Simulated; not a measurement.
Theory: DFT PBE, scalar-relativistic, plane waves, PAW, and for the lanthanide a 4f-in-core norm-conserving potential. All cells share a 690 eV cutoff and Γ-centred k meshes spaced at most about 0.3 Å⁻¹ (about 0.25 or finer for metals, 2π included). No spin polarisation.

Each guess is relaxed in cell and atoms at zero pressure, on a coarse mesh first where it starts far from rest and then on a converged one. The steps can't lower the symmetry of the start, but it can rise. Energies are static (0 K, no zero-point motion).

Two unrelaxed guesses for Tb3SiTe:

A.

```yaml
crystal:
  lattice:
    - [4.80424, 0.00000, 0.00000]
    - [0.00000, 4.80424, 0.00000]
    - [0.00000, 0.00000, 4.80424]
  atoms:
    - { symbol: Tb, position: [0.50000, 0.00000, 0.00000] }
    - { symbol: Tb, position: [0.00000, 0.50000, 0.00000] }
    - { symbol: Tb, position: [0.00000, 0.00000, 0.50000] }
    - { symbol: Si, position: [0.00000, 0.00000, 0.00000] }
    - { symbol: Te, position: [0.50000, 0.50000, 0.50000] }
```

B.

```yaml
crystal:
  lattice:
    - [4.92700, 0.00000, 0.00000]
    - [0.00000, 4.92700, 0.00000]
    - [0.00000, 0.00000, 5.18968]
  atoms:
    - { symbol: Tb, position: [0.50000, 0.50000, 0.69862] }
    - { symbol: Tb, position: [0.50000, 0.00000, 0.48971] }
    - { symbol: Tb, position: [0.00000, 0.50000, 0.48971] }
    - { symbol: Si, position: [0.50000, 0.50000, 0.18442] }
    - { symbol: Te, position: [0.00000, 0.00000, 0.43018] }
```

**Question.** Do they relax into the same structure? If not, which is lower?

**Answer.** No. B ends lower, by 69 meV/atom. A: Pm-3m at 22.2 Å³/atom → Pm-3m (antiperovskite type) at 30.9 Å³/atom; B: P4mm at 25.2 Å³/atom → P4mm at 32.6 Å³/atom. Counting Si or Te atoms around Tb (for each partner element, those within 1.25 times its shortest distance or 1.15 times the sum of covalent radii, where it is the nearest in units of that sum or under 1.3; a plus sign parts groups by distance over the sum of covalent radii; a slash parts the counts of unlike sites), the end of A has Tb 2+4 and the end of B has Tb 4/2+4. End of A. Conventional cell: a = 5.365 Å. Tb has 2 Si at 2.68 Å, 4 Te at 3.79 Å and 8 Tb at 3.79 Å; around Si lie 6 Tb at 2.68 Å; around Te lie 12 Tb at 3.79 Å. End of B. Conventional cell: a = 5.379 Å, c = 5.640 Å. Tb on a site of symmetry 4mm has 1 Si at 2.73 Å, 1 Si at 2.91 Å, 4 Tb at 3.56 Å and 4 Te at 3.85 Å; Si has 6 Tb at 2.73–2.91 Å; Te is surrounded by 4 Tb at 3.19 Å; 1 more site not described.

Ends held by symmetry can be saddle points. Spin–orbit coupling, which can matter for Te, is left out.

The lanthanide is trivalent by construction, without f bands, f moments or other valences.
